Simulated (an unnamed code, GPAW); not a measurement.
# The basis that the transmission of a carbon nanotube (3, 3); a C-C pair replaced by N-N needs

Wanted: the zero-bias transmission of a carbon nanotube (3, 3); a C-C pair replaced by N-N on a ladder of levels, with run times.

Program: GPAW 26.7.0 and the unnamed code. Level of theory: unnamed-code plane waves; Landauer transmission by layers, zero bias; PAW set soft_1, in the first sound run; inputs show where later runs differ. Results are calculated unless marked as measured.

## Step 1: Set-up

The cell holds 144 atoms: 142 C and 2 N. Cell: a = 12.068 Å, b = 12.068 Å, c = 29.514 Å, α = 90.0°, β = 90.0°, γ = 90.0°. Regions: left lead, 60 atoms (60 C); channel, 24 atoms (22 C and 2 N); right lead, 60 atoms (60 C). Vacuum lies along a and b. The structure is stacked along c, and the current runs across the ab planes.

## Step 2: Plane-wave reference (LDA)

Plane waves give the reference curve, free of the bias of atom-centred orbitals.

input.yaml reads:

```yaml
crystal:
  lattice:
    - [12.0680003454, 0.0, 0.0]
    - [0.0, 12.0680003454, 0.0]
    - [0.0, 0.0, 29.514145761]
  atoms:
    - { symbol: C, position: [0.341619581, 0.557645758, 0.0208333333] }
    - { symbol: C, position: [0.415727539, 0.645964184, 0.0208333333] }
    - { symbol: C, position: [0.415727539, 0.354035816, 0.0208333333] }
    - { symbol: C, position: [0.529267518, 0.334015654, 0.0208333333] }
    - { symbol: C, position: [0.629112901, 0.608338587, 0.0208333333] }
    - { symbol: C, position: [0.668544922, 0.5, 0.0208333333] }
    - { symbol: C, position: [0.331455078, 0.5, 0.0625] }
    - { symbol: C, position: [0.370887099, 0.391661413, 0.0625] }
    - { symbol: C, position: [0.470732482, 0.665984346, 0.0625] }
    - { symbol: C, position: [0.584272461, 0.645964184, 0.0625] }
    - { symbol: C, position: [0.584272461, 0.354035816, 0.0625] }
    - { symbol: C, position: [0.658380419, 0.442354242, 0.0625] }
    - { symbol: C, position: [0.341619581, 0.557645758, 0.1041666667] }
    - { symbol: C, position: [0.415727539, 0.645964184, 0.1041666667] }
    - { symbol: C, position: [0.415727539, 0.354035816, 0.1041666667] }
    - { symbol: C, position: [0.529267518, 0.334015654, 0.1041666667] }
    - { symbol: C, position: [0.629112901, 0.608338587, 0.1041666667] }
    - { symbol: C, position: [0.668544922, 0.5, 0.1041666667] }
    - { symbol: C, position: [0.331455078, 0.5, 0.1458333333] }
    - { symbol: C, position: [0.370887099, 0.391661413, 0.1458333333] }
    - { symbol: C, position: [0.470732482, 0.665984346, 0.1458333333] }
    - { symbol: C, position: [0.584272461, 0.645964184, 0.1458333333] }
    - { symbol: C, position: [0.584272461, 0.354035816, 0.1458333333] }
    - { symbol: C, position: [0.658380419, 0.442354242, 0.1458333333] }
    - { symbol: C, position: [0.341619581, 0.557645758, 0.1875] }
    - { symbol: C, position: [0.415727539, 0.645964184, 0.1875] }
    - { symbol: C, position: [0.415727539, 0.354035816, 0.1875] }
    - { symbol: C, position: [0.529267518, 0.334015654, 0.1875] }
    - { symbol: C, position: [0.629112901, 0.608338587, 0.1875] }
    - { symbol: C, position: [0.668544922, 0.5, 0.1875] }
[... 43 lines left out ...]
    - { symbol: "N", position: [0.415727539, 0.354035816, 0.5208333333] }
[... 1 line left out ...]
    - { symbol: "N", position: [0.529267518, 0.334015654, 0.5208333333] }
[... 60 lines left out ...]
    - { symbol: C, position: [0.629112901, 0.608338587, 0.9375] }
    - { symbol: C, position: [0.668544922, 0.5, 0.9375] }
    - { symbol: C, position: [0.331455078, 0.5, 0.9791666667] }
    - { symbol: C, position: [0.370887099, 0.391661413, 0.9791666667] }
    - { symbol: C, position: [0.470732482, 0.665984346, 0.9791666667] }
    - { symbol: C, position: [0.584272461, 0.645964184, 0.9791666667] }
    - { symbol: C, position: [0.584272461, 0.354035816, 0.9791666667] }
    - { symbol: C, position: [0.658380419, 0.442354242, 0.9791666667] }
kpoints:
  mp_grid: { grid: [1, 1, 3] }
hamiltonian:
  xc: lda
  pseudopotentials: { kind: paw, paw: { folder: soft_1 }, xc_functional: pbe }
scf:
  occupations: { method: fermi_dirac, width: 0.1 }
output:
  transmission:
    leads: [[0, 12]]
    e_range: [-2, 2]
    de: 0.05
    kmesh: [1, 1]
    reduced_basis: true
  write_potential: true
  write_density: true
  volumetric_format: npy
  elf: true
```

The run is started by

```bash
> dft run input.yaml --threads 4 --pin off --max-ram 12288MiB --backend cpu --events-out ev --progress --plain --runs-dir out
```

Numbers of over 12 decimals in the logs are rounded to 6 here.

Log:

```text
Engine: dft, aarch64-unknown-linux-gnu
Pseudopotentials: kind: paw
Pseudopotential: C, paw, valence charge 4, recommended cutoff 420 eV (normal), soft_1/C.paw
Pseudopotential: N, paw, valence charge 5, recommended cutoff 420 eV (normal), soft_1/N.paw
Functional definition: SPW92
  exchange = slater_x
  correlation = pw_c
Crystal: 144 atoms, lattice volume = 4298.341 Å³
Basis set: ecut = 420 eV, 84051 PW (Γ)
Bands: 433, of which v1, the nominal top of the filled ones, is band 289 counted from 1 (288 counted from 0)
Symmetry: 2 space group operations
Space group: Pm (ITA 6), of the structure as read, at distance tolerance 1.6e-4 Å
k-points: 2 of 3
Non-local potential: C, projectors of the file, l = 0: 2, l = 1: 2, l = 2: 1
Non-local potential: N, projectors of the file, l = 0: 2, l = 1: 2, l = 2: 1
PAW form: soft (Blöchl's): semilocal exchange-correlation on the pseudo side does not see the compensation charge
PAW frozen core: C, regenerated for the run's functional, and the local potential with it (the file was generated under x = pbe(κ = 0.804, μ = 0.219515), c = pbe(β = 0.066725))
PAW frozen core: N, regenerated for the run's functional, and the local potential with it (the file was generated under x = pbe(κ = 0.804, μ = 0.219515), c = pbe(β = 0.066725))
PAW one-centre angular grid: C, 110 points (default); XC on 64 Gauss nodes
PAW one-centre angular grid: N, 110 points (default); XC on 64 Gauss nodes
Initial density: superposition of atomic densities (neutral atoms: chi_scale 0, normalization atom)
Initial wavefunctions: pseudopotential atomic-orbital guess
Functional: x = slater, c = lda
SCF iter   1: F=—  HF=-35274.033339 eV  |F-HF|=—  |Δ(HF+E_count)|=         —  Δρ=7.32e-2  dr2=2.33e2  ethr=3.10e-3  ⟨swp⟩=7.0  Hψ=4640  notcnv=0  defer=174
preconditioner: auto → LDOS  [metal: Δε(μ)=0.182 eV  Ē_g=16.097 eV  σ=0.100 eV  W_gap=0.37  n_scr=542 (ndim 8)  ℏωp=13.6 eV  f_vac=0.650  D(μ)=10.78/eV (n_scr^D=26)  β→1.0]
SCF iter   2: F=—  HF=-35205.029869 eV  |F-HF|=—  |Δ(HF+E_count)|=    6.90e1  Δρ=3.31e-2  dr2=9.27e1  ethr=3.10e-3  ⟨swp⟩=18.0  Hψ=5713  notcnv=0  defer=203
SCF iter   3: F=—  HF=-35178.693482 eV  |F-HF|=—  |Δ(HF+E_count)|=    2.63e1  Δρ=7.02e-3  dr2=7.92e0  ethr=3.10e-3  ⟨swp⟩=12.0  Hψ=3802  notcnv=0  defer=189
SCF iter   4: F=—  HF=-35176.318612 eV  |F-HF|=—  |Δ(HF+E_count)|=    2.37e0  Δρ=1.24e-3  dr2=1.45e-1  ethr=1.37e-3  ⟨swp⟩=5.5  Hψ=1189  notcnv=0  defer=190
SCF iter   5: F=—  HF=-35176.281146 eV  |F-HF|=—  |Δ(HF+E_count)|=   3.75e-2  Δρ=2.33e-4  dr2=3.50e-3  ethr=2.51e-5  ⟨swp⟩=2.5  Hψ=1520  notcnv=0  defer=190
SCF iter   6: F=—  HF=-35176.281301 eV  |F-HF|=—  |Δ(HF+E_count)|=   1.55e-4  Δρ=8.65e-5  dr2=7.25e-4  ethr=6.06e-7  ⟨swp⟩=2.0  Hψ=1262  notcnv=0  defer=190
SCF iter   7: F=—  HF=-35176.281285 eV  |F-HF|=—  |Δ(HF+E_count)|=   1.61e-5  Δρ=2.67e-5  dr2=3.43e-5  ethr=1.25e-7  ⟨swp⟩=2.0  Hψ=1068  notcnv=0  defer=190
SCF iter   8: F=—  HF=-35176.282196 eV  |F-HF|=—  |Δ(HF+E_count)|=   9.11e-4  Δρ=1.06e-5  dr2=6.66e-6  ethr=5.93e-9  ⟨swp⟩=2.0  Hψ=1269  notcnv=0  defer=190
SCF iter   9: F=—  HF=-35176.282201 eV  |F-HF|=—  |Δ(HF+E_count)|=   5.04e-6  Δρ=2.46e-6  dr2=3.92e-7  ethr=1.15e-9  ⟨swp⟩=2.0  Hψ=1282  notcnv=0  defer=190
SCF iter  10: F=-35176.282202 eV  HF=-35176.282202 eV  |F-HF|=2.86e-8  |Δ(HF+E_count)|=   3.69e-7  Δρ=8.96e-7  dr2=3.19e-8  ethr=1.73e-11  ⟨swp⟩=29.0  Hψ=7807  notcnv=0
SCF 1 converged in 10 iterations: F = -35176.282202 eV  dr2 = 3.19e-8
  greatest PAW one-centre occupation: 0.771 electrons in one spin orbital (limit 2), on the N atom at site 73 (counted from 0), in its partial waves of l = 0
transmission: 4 of 38 steps passed
transmission: 8 of 38 steps passed
[...]
transmission: 38 of 38 steps passed
WARN: The output density's exchange-correlation potential varies sharply where the density is thin. Do not read a vacuum level from v_tot or v_xc, or from such a field of the output density. On a cell that repeats whose density bears no net charge and no dipole along the vacuum's axis use v_es (v_loc + v_h of the components); under efield.dipole_correction with no amplitude use v_es + v_field, which holds any externa [...]
SCF converged after 10 iterations
Free energy (F): -35176.282202 eV
Harris-Foulkes:  -35176.282202 eV  (|F-HF|=2.86e-8)
Internal energy: -35175.885792 eV  (E = F + TS)
E sigma→0 (E₀):  -35176.083997 eV
Entropy (-TS):   -0.396409 eV (-2.753 meV/atom)
Fermi energy:    -0.925158 eV
--- Per-component energies (eV) ---
  E_band       = -6126.544147
  E_kinetic    = 12985.037220
  E_local      = -154249.053873  (includes V_loc(G=0)·N_el)
  E_nonlocal   = 3581.372435
  E_hartree    = 70590.200285
  E_xc         = -6734.042562
  E_vxc        = -8332.231174  (∫ρ·V_xc dr)
  E_paw        = -13406.744143  (= ΣΔE_a)
  E_vpaw       = -1292.064293  (= ΣTr[D̂ρ^β])
  E_aug_tail   = 0.003731  (compensation charges beyond the density's cutoff)
  E_ewald      = 52048.258815
  E_core_change = 9.082299  (= ΣΔE_core)
  E_smearing   = -0.396409  (= −TS)
  E_closure    = 0.000000  (closes the sum)
  Σ components = -35176.282202   (vs F -35176.282202, Δ=0.00e0)
--- Band table (eV) ---
  k-point 0: bands = [... 285 lower, -1.6955, -1.3015, -1.0986, -0.9296, -0.8742, -0.8163, -0.3919, -0.3007, ... 140 higher]
  k-point 1: bands = [... 285 lower, -1.5465, -1.3885, -1.1782, -1.0738, -0.7828, -0.6459, -0.5412, -0.4293, ... 140 higher]
--- Transmission ---
  basis      : 1281 plane waves across, 38 finite elements along
  points     : 1, standing for a mesh of 1 x 1
  energies   : 81 from -2.000000 to 2.000000 eV about the Fermi level, 0.050000 eV apart; the leads are filled to 0.000000 eV, and channels, transmission and decay are at 0.000000 eV
  crystal 0  : C12, at the sites [0, 12], period 2.4595 Å, over 28.28 Å; its Hamiltonian steps by up to 3.9 meV
    offset         : up to 0.0000 Å between an atom of the period and one for which it stands
    channels       : 2.000000e0 a spin
    conductance    : none, the energies end too early or step too widely for 300 K: set another output.transmission.e_range or a lower de, or, where they end at an eighth of basis.ecutwfc, a higher one
  junction   : crystal 0 to crystal 0, 0.70 to 27.75 Å
    transmission   : 1.017565e0 a spin
    conductance    : none, the energies end too early or step too widely for 300 K: set another output.transmission.e_range or a lower de, or, where they end at an eighth of basis.ecutwfc, a higher one
```

Wall time 1.6 h (4 threads of Arm Neoverse V2, shared host); peak memory 9.4 GiB; 5.7 h of CPU time.

Numbers from this step:

| Property | Result |
| --- | --- |
| free energy | -35176.2822 eV |
| smearing term TS | 0.3964 eV |
| symmetry operations | 2 |
| lead level | 0 eV from the Fermi level |
| transmission at the Fermi level (one spin) | 1.018 |
| open channels of the lead at the Fermi level (one spin) | 2 |
| step of the potential along the lead | 3.9 meV |
| offset of the lead | 0 Å |

One spin. The transmission, zone mean by energy, zero at the Fermi level:

energy (eV), transmission, zone mean and a bar from the least value:
```
   -2.000       1.00 
   -1.800       0.99 
   -1.600       0.99 
   -1.400       0.99 
   -1.200       1.15 ##
   -1.000       1.45 #####
   -0.800       1.50 #####
   -0.600       1.46 #####
   -0.400       1.31 ###
   -0.200       0.99 
    0.000       1.02 
    0.200       1.44 ####
    0.250       1.46 #####
    0.400       1.33 ###
    0.600       0.98 
    0.800       1.24 ###
    1.000       3.67 ###########################
    1.200       3.92 #############################
    1.400       4.00 ##############################
    1.600       4.01 ##############################
    1.800       4.00 ##############################
    2.000       3.97 ##############################
```

One spin. Table of open channels, zone mean by energy, zero at the Fermi level:

```csv
energy (eV),"open channels, zone mean"
-2.00,1
-1.85,1
-1.70,1
-1.60,1
-1.45,1
-1.30,1
-1.15,2
-1.05,2
-0.90,2
-0.75,2
-0.60,2
-0.50,2
-0.35,2
-0.20,2
-0.05,2
0.00,2
0.05,2
0.20,2
0.35,2
0.50,2
0.60,2
0.75,2
0.90,7
1.05,5
1.15,5
1.30,5
1.45,5
1.60,5
1.70,5
1.85,5
2.00,5
```

Crystal 0, spin -, k parallel (0, 0); distinct values, listed up to 1.5 1/Å. The Im kz of the slowest decaying states by energy, zero at the Fermi level:

```csv
energy (eV),decay 1 (Å⁻¹),decay 2 (Å⁻¹),decay 3 (Å⁻¹),decay 4 (Å⁻¹)
-2.00,0.139,0.139,0.321,0.405
-1.85,0.172,0.172,0.335,0.412
-1.70,0.196,0.196,0.348,0.407
-1.50,0.219,0.219,0.308,0.364
-1.35,0.204,0.231,0.231,0.374
-1.20,0.240,0.240,0.384,0.436
-1.05,0.246,0.246,0.393,0.440
-0.90,0.250,0.250,0.402,0.438
-0.70,0.250,0.250,0.412,0.433
-0.55,0.248,0.248,0.419,0.429
-0.40,0.244,0.244,0.424,0.425
-0.25,0.237,0.237,0.418,0.430
-0.10,0.228,0.228,0.410,0.436
0.00,0.220,0.220,0.404,0.439
0.10,0.210,0.210,0.397,0.441
0.25,0.193,0.193,0.385,0.445
0.40,0.170,0.170,0.367,0.449
0.55,0.139,0.139,0.342,0.452
0.70,0.0925,0.0925,0.301,0.450
0.90,0.446,0.446,0.456,0.464
1.05,0.244,0.442,0.442,0.457
1.20,0.314,0.438,0.438,0.458
1.35,0.364,0.434,0.434,0.458
1.50,0.406,0.429,0.429,0.458
1.70,0.422,0.422,0.449,0.456
1.85,0.416,0.416,0.454,0.457
2.00,0.409,0.409,0.451,0.454
```

Crystal 0, spin -, k parallel (0, 0). Table of Re kz of states that move upwards by energy, zero at the Fermi level:

```csv
energy (eV),channel 1 (Å⁻¹),channel 2 (Å⁻¹),channel 3 (Å⁻¹),channel 4 (Å⁻¹),channel 5 (Å⁻¹),channel 6 (Å⁻¹),channel 7 (Å⁻¹)
-2.000,-1.01,-,-,-,-,-,-
-1.800,-0.982,-,-,-,-,-,-
-1.600,-0.952,-,-,-,-,-,-
-1.400,-0.922,-,-,-,-,-,-
-1.200,-0.892,0.111,-,-,-,-,-
-1.000,-0.860,0.291,-,-,-,-,-
-0.800,-0.827,0.397,-,-,-,-,-
-0.600,-0.793,0.481,-,-,-,-,-
-0.400,-0.757,0.553,-,-,-,-,-
-0.200,-0.718,0.617,-,-,-,-,-
0.000,-0.675,0.675,-,-,-,-,-
0.200,-0.628,0.730,-,-,-,-,-
0.400,-0.572,0.782,-,-,-,-,-
0.600,-0.500,0.831,-,-,-,-,-
0.800,-0.388,0.878,-,-,-,-,-
1.000,-0.986,-0.986,0.923,1.25,1.25,-,-
1.200,-1.24,-1.24,-0.928,-0.928,0.967,-,-
1.400,-1.18,-1.18,-0.880,-0.880,1.01,-,-
1.600,-1.13,-1.13,-0.837,-0.837,1.05,-,-
1.800,-1.08,-1.08,-0.795,-0.795,1.09,-,-
2.000,-1.02,-1.02,-0.754,-0.754,1.14,-,-
```

The electrostatic potential energy of an electron (with the applied field's), less the Fermi level, planar mean oscillates, so the rows of the table below give means over windows of 1.18 Å about each position, cut where the curve ends. Its first 14 maxima inside the range that stand out by 2 % of the span (Å: eV): 1.2: 2.28, 2.5: 2.28, 3.7: 2.31, 4.9: 2.27, 6.2: 2.27, 7.4: 2.31, 8.6: 2.26, 9.9: 2.25, 11.1: 2.28, 12.2: 2.23, 13.6: 2.19, 14.8: 2.18, 15.9: 2.14, 17.3: 2.19. Its first 14 minima: 0.6: 0.656, 1.8: 0.700, 3.1: 0.657, 4.3: 0.655, 5.6: 0.696, 6.8: 0.652, 8.0: 0.647, 9.3: 0.681, 10.5: 0.629, 11.7: 0.617, 13.0: 0.633, 14.2: 0.529, 15.3: 0.608, 16.5: 0.568.

The electrostatic potential energy of an electron (with the applied field's), less the Fermi level, planar mean by z; means over each step:

```csv
z (Å),"electrostatic potential energy of an electron (with the applied field's), less the Fermi level, planar mean (eV)"
0.59,1.40
1.77,1.40
2.95,1.41
4.13,1.41
5.31,1.42
6.49,1.42
7.67,1.43
8.85,1.43
10.03,1.43
11.21,1.42
12.39,1.41
13.57,1.37
14.75,1.35
15.93,1.35
17.11,1.36
18.29,1.40
19.47,1.41
20.65,1.42
21.83,1.42
23.01,1.42
24.19,1.41
25.37,1.41
26.55,1.40
27.73,1.40
28.91,1.30
```

The valence density, planar mean oscillates, so the rows of the table below give means over windows of 1.18 Å about each position, cut where the curve ends. Its first 14 maxima inside the range that stand out by 2 % of the span (Å: e/Å³): 0.6: 0.139, 1.9: 0.139, 3.1: 0.139, 4.3: 0.139, 5.6: 0.139, 6.8: 0.139, 8.0: 0.139, 9.1: 0.139, 10.5: 0.139, 11.7: 0.139, 12.8: 0.139, 14.0: 0.139, 15.3: 0.161, 16.7: 0.139. Its first 14 minima: 1.2: 0.127, 2.5: 0.127, 3.7: 0.126, 4.9: 0.127, 6.2: 0.127, 7.4: 0.126, 8.6: 0.127, 9.9: 0.127, 11.1: 0.126, 12.2: 0.127, 13.6: 0.127, 14.8: 0.126, 16.1: 0.126, 17.3: 0.127.

Valence density, planar mean against z; means over each step:

z (Å), valence density, planar mean (e/Å³) and a bar from the least value:
```
     0.59      0.134 ##
     1.77      0.134 ##
     2.95      0.134 ##
     4.13      0.134 ##
     5.31      0.134 #
     6.49      0.134 #
     7.67      0.134 #
     8.85      0.134 
    10.03      0.134 
    11.21      0.134 
    12.39      0.134 #
    13.57      0.134 #
    14.75      0.139 ########################
    15.93      0.140 ##############################
    17.11      0.134 
    18.29      0.134 #
    19.47      0.134 
    20.65      0.134 
    21.83      0.134 #
    23.01      0.134 #
    24.19      0.134 #
    25.37      0.134 ##
    26.55      0.134 ##
    27.73      0.134 ##
    28.91      0.135 ######
```

Valence density in the ca plane at fractional y = 0.354, with atoms of C and N within 0.2 Å of it. It is the smooth field of the valence electrons, not physical close to the nuclei.

Ten even steps from '0' (0.0 e/Å³) to '9' (3.2 e/Å³), each cell a mean:
```
00000000000000000000000000000000000000000000
00000000000000000000000000000000000000000000
00000000000000000000000000000000000000000000
00000000000000000000000000000000000000000000
00000000000000000000000000000000000000000000
00000000000000000000000000000000000000000000
00000000000000000000000000000000000000000000
00000110000010000001000001100000100000010000
10001331001232100123200013310002321001232000
42224553223455322355422235532224553223554222
55455555545545555554578754555455455555555545
24542113554212355321269731134542123553212454
14531002453101254200136410024531012552101354
35553223554212455321379831235542124554212455
45454444545444555543478743445454445555444545
21112332112232211233211123321122322112232211
00000000000010000001000000000000100000000000
00000000000000000000000000000000000000000000
00000000000000000000000000000000000000000000
00000000000000000000000000000000000000000000
00000000000000000000000000000000000000000000
00000000000000000000000000000000000000000000
00000000000000000000000000000000000000000000
00000000000000000000000000000000000000000000
```
Columns run along c (16.0 Å, from fractional 0.25 to 0.79 of the cell), rows up along a (12.1 Å). Atoms in or near the plane, at fractional coordinates: C at (0.27, 0.42), C at (0.31, 0.58), C at (0.35, 0.42), C at (0.40, 0.58), C at (0.44, 0.42), C at (0.48, 0.58), N at (0.52, 0.42), C at (0.56, 0.58), C at (0.60, 0.42), C at (0.65, 0.58), C at (0.69, 0.42), C at (0.73, 0.58), C at (0.77, 0.42).

Electrostatic potential energy in the ca plane at fractional y = 0.354, with atoms of C and N within 0.2 Å of it. With pseudopotentials it is smooth inside the atoms' cores, unlike the true potential.

Ten even steps from '0' (-55 eV) to '9' (3 eV), each cell a mean:
```
99999999999999999999999999999999999999999999
99999999999999999999999999999999999999999999
99999999999999999999999999999999999999999999
99999999999999999999999999999999999999999999
99999999999999999999999999999999999999999999
99999999999999999999999999999999999999999999
99999999999999999999999999999999999999999999
99999999999999999999999999999999999999999999
79997568998757899865789985689987568998657899
37773005776101677500377740047772016776002777
43134125214313422421431341143143124225213413
73037886114788511687730267862047885115887402
86468987547898744788853588885468987447898645
61016775003777300577620167751027774004777200
53135345214535412543531253452145345115435412
78887457888646888854688874478886458888546888
99999889999989999988999998899999899999889999
99999999999999999999999999999999999999999999
99999999999999999999999999999999999999999999
99999999999999999999999999999999999999999999
99999999999999999999999999999999999999999999
99999999999999999999999999999999999999999999
99999999999999999999999999999999999999999999
99999999999999999999999999999999999999999999
```
Columns run along c (16.0 Å, from fractional 0.25 to 0.79 of the cell; values clipped at the 3rd and 97th percentile), rows up along a (12.1 Å). Atoms in or near the plane, at fractional coordinates: C at (0.27, 0.42), C at (0.31, 0.58), C at (0.35, 0.42), C at (0.40, 0.58), C at (0.44, 0.42), C at (0.48, 0.58), N at (0.52, 0.42), C at (0.56, 0.58), C at (0.60, 0.42), C at (0.65, 0.58), C at (0.69, 0.42), C at (0.73, 0.58), C at (0.77, 0.42).

[end of part 1 of 3]

[Logs are printed without paths, hosts, clocks, repeated set-up lines and the standing remarks that a program may print on its own settings, such as how far it seeks lower states.]

[Hosts, paths, dates, database ids (printed as entryN), source tags and the programs' standing remarks are cut or masked in the printed files.]
